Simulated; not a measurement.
PbFCl-type ZrGeSe

Method: r²SCAN, scalar-relativistic; no spin polarisation; PAW, 500 eV, 8×8×4 k-mesh, Gaussian smearing of 0.05 eV; PAW files: the program's generated set soft_2.

```yaml
crystal:
  lattice:
    - [3.71616, 0.00000, 0.00000]
    - [0.00000, 3.71616, 0.00000]
    - [0.00000, 0.00000, 8.38443]
  atoms:
    - { symbol: Zr, position: [0.50000, 0.00000, 0.26065] }
    - { symbol: Zr, position: [0.00000, 0.50000, 0.73935] }
    - { symbol: Ge, position: [0.00000, 0.00000, 0.00000] }
    - { symbol: Ge, position: [0.50000, 0.50000, 0.00000] }
    - { symbol: Se, position: [0.50000, 0.00000, 0.62304] }
    - { symbol: Se, position: [0.00000, 0.50000, 0.37696] }
```

The start was a prototype's sites filled with these elements; the Crystallography Open Database holds the compound in this structure.

The run above is the reference. The same cell was run again with other input settings; several of them aren't fit for production, so the rows show the settings' effect and aren't properties of the material.

| keys changed | outcome | ΔE (meV/atom) | P (GPa) | gap on the mesh (eV) | cell moment (μB) | largest force component (eV/Å) | SCF iterations | rough core-seconds | new warnings |
| --- | --- | --- | --- | --- | --- | --- | --- | --- | --- |
| none (reference) | converged | 0.0 | 0.0 | metal | – | 0.006 | – | – | – |
| accuracy: "medium"; hamiltonian.xc: "r2scan" → "revpbe" | converged | – | 2.7 | metal | – | 0.091 | 7 | 22 | – |
| hamiltonian.dispersion: "d3bj"; kpoints.mp_grid.grid: [8, 8, 4] → [12, 12, 6] | converged | – | -1.9 | metal | – | 0.005 | 9 | 100 | dispersion damping borrowed |
| hamiltonian.hubbard: {"sites": [{"species": "Zr", "l": "d", "u_eff": 4.0}], "double_counting": "amf"} | converged | – | 0.1 | metal | – | 0.126 | 11 | 40 | filled band counts differ across k points |
| kpoints.mp_grid.grid: [8, 8, 4] → [3, 3, 1]; hamiltonian.hubbard: {"sites": [{"species": "Zr", "l": "d", "u_eff": 2.0}], "double_counting": "amf"} | converged | – | 0.5 | 0.51 | – | 1.090 | 10 | 7 | – |
| hamiltonian.hubbard: {"sites": [{"species": "Zr", "l": "d", "u_eff": 2.0}], "double_counting": "fll"}; scf.algorithm: "direct_min" | converged | – | 1.7 | metal | – | 0.063 | 7 | 200 | filled band counts differ across k points |
| basis.ecutwfc: 500 → "18.4 Ry" | converged | 640.1 | 0.1 | metal | – | 0.097 | 8 | 10 | cutoff below recommended |
| scf.initial_density.chi_scale: 0.3 | converged | 0.0 | 0.0 | metal | – | 0.006 | 12 | 50 | – |

ΔE is the energy with the smearing extrapolated to zero. It is left out where the change alters the Hamiltonian or the spin treatment. The varied runs start from atomic densities (corrected by the program's trained start where that serves), with the default search for lower states unless a row changes it.

**Question.** What happens with these changes: scf.convergence.dr2_threshold: 1e-11; hamiltonian.hubbard: {"sites": [{"species": "Zr", "l": "d", "u_eff": 5.0}], "double_counting": "fll"}?

**Answer.** outcome converged, P (GPa) 4.6, gap on the mesh (eV) metal, largest force component (eV/Å) 0.210, SCF iterations 16, rough core-seconds 60, new warnings filled band counts differ across k points.

Changing scf.initial_density.chi_scale only steers the path to self-consistency, so the energy stays within 0.5 meV/atom.

The pair part of a dispersion correction pulls inward (a three-body part mostly pushes out), and in metals and ionic crystals with large ions it often overbinds.

1 further run (cut off, refused for memory, with changed atoms or starts, or in doubt) is left out.

Hardware used for the timed runs behind this: 4 threads of Arm Neoverse V2. The hosts were shared, and the program was a development build.
